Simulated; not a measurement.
# BaY₂: competing structures

Theory: DFT PBE, scalar-relativistic, plane waves, PAW. Settings: cutoff 420 eV, Γ-centred meshes spaced at most about 0.3 Å⁻¹, and about 0.25 Å⁻¹ or finer for metals (2π included), Gaussian smearing. No spin polarisation.

The zero of energy is the elements' standard structures at the same level; no fitted shifts are applied.

All energies are static (0 K, no zero-point motion). Only the structures computed here compete, so a lower one can exist.

Invented guesses were relaxed alike, and ends that match in structure were merged. ΔE counts from the first row. Coordination counts all near atoms (those within 1.25 times the shortest distance at each site; a plus sign parts nearer from farther groups). The ends were matched against large subsets of the Crystallography Open Database and the Materials Project, so a missing match doesn't prove that a structure is unreported.

```
#                                reached from  type and space group  atoms  Å³/atom   coordination  ΔE (meV/atom)  gap on mesh (eV)  in databases
1  marcasite type (Pnnm), changed on relaxing         Immm (No. 71)      3     38.7    Ba 12, Y 12              0              0.00      no match
2               ordered superstructure of bcc       P-3m1 (No. 164)      3     38.6   Ba 8+6, Y 14             51              0.00      no match
3                      rutile type (P4_2/mnm)    P4_2/mnm (No. 136)      6     42.2  Ba 2+4, Y 2+2            809              0.00      no match
```

The lowest: Space group Immm (No. 71), orthorhombic, a = 3.793 Å, b = 5.205 Å, c = 11.746 Å. Ba is surrounded by 10 Y at 3.77–3.85 Å and 2 Ba at 3.79 Å; Y is surrounded by 6 Y at 3.62–3.79 Å, 5 Ba at 3.77–3.85 Å and 1 Y at 4.21 Å. Its energy over the elements is +0.24 eV/atom. The separate elements lie lower, so it is unstable against them. An observed structure of this formula, if there is one, may be missing.

```xyz
3
Lattice="-1.8967 2.6023 5.8730 1.8967 -2.6023 5.8730 1.8967 2.6023 -5.8730" Properties=species:S:1:pos:R:3 pbc="T T T"
Ba    0.0000    0.0000    0.0000
Y     0.0000    0.0000    7.9786
Y     0.0000    0.0000    3.7674
```

The second: Space group P-3m1 (No. 164), trigonal, a = 6.115 Å, c = 3.580 Å. Around Ba lie 2 Ba at 3.58 Å, 6 Y at 3.69 Å and 6 Y at 4.33 Å; Y has 2 Y at 3.58 Å, 3 Ba at 3.69 Å, 3 Y at 3.81 Å, 3 Y at 4.14 Å and 3 Ba at 4.33 Å. Counting all near atoms, the first has Ba 12, Y 12 and the second has Ba 8+6, Y 14. Cells relaxed within their symmetry can be saddle points. Some structure types and database cells were kept out of the candidates from the start, so a known form may be missing.
